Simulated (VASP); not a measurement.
Crystal: GaF.

```
Ga F
1.0
     2.88766    0.00000    0.00000
     0.00000    2.88766    0.00000
     0.00000    0.00000    3.91613
Ga F
1 1
Direct
  0.00000 0.00000 0.00000
  0.50000 0.50000 0.50000
```

The cell was built by a generator and needn't be a form met in nature.

| Property | Result |
| --- | --- |
| Program | VASP 6.6.1 |
| Task | relaxation of cell and atoms |
| Functional | PBE |
| Potentials or basis | VASP PAW PBE potentials, release 64 (Ga_d, F) |
| Cutoff | 600 eV |
| k mesh | 9 × 9 × 7 |
| Occupations | gaussian, width 0.05 eV |
| Spin | no spin polarisation |

At the start: pressure -4.0 GPa; volume 16.33 Å³/atom.

**Question.** Where does the relaxation end?

**Answer.** Over 9 steps the energy falls by 133.1 meV/atom and the volume is 15.84 Å³/atom (-3.0 %); space group Pm-3m (No. 221, to 0.05 Å).

Step by step:
```
step  energy change (eV)  largest force (eV/Å)  pressure (GPa)  volume (Å³)
   1              0.0000                0.0000           -4.00        32.65
   2             -0.1550                0.0000           -0.51        30.70
   3             -0.1931                0.0000            2.12        29.57
   4             -0.1975                0.0000            3.54        29.03
   5             -0.2344                0.0000            1.67        30.24
   6             -0.2582                0.0000           -1.00        32.30
   7             -0.2641                0.0000           -0.61        32.01
   8             -0.2660                0.0000           -0.28        31.78
   9             -0.2662                0.0000           -0.16        31.68
```

Final structure:
```
Ga F
1.0
     3.16332    0.00000    0.00000
     0.00000    3.16332    0.00000
     0.00000    0.00000    3.16617
Ga F
1 1
Direct
  0.00000 0.00000 0.00000
  0.50000 0.50000 0.50000
```

Time and hardware: the PBE cell relaxation behind this (2 atoms in its input) took 76 s (wall time) on one MPI rank of AMD EPYC 9R45 (Zen 5). The command was `mpirun -np 1 vasp_std > vasp.out`. The host was shared with other jobs.
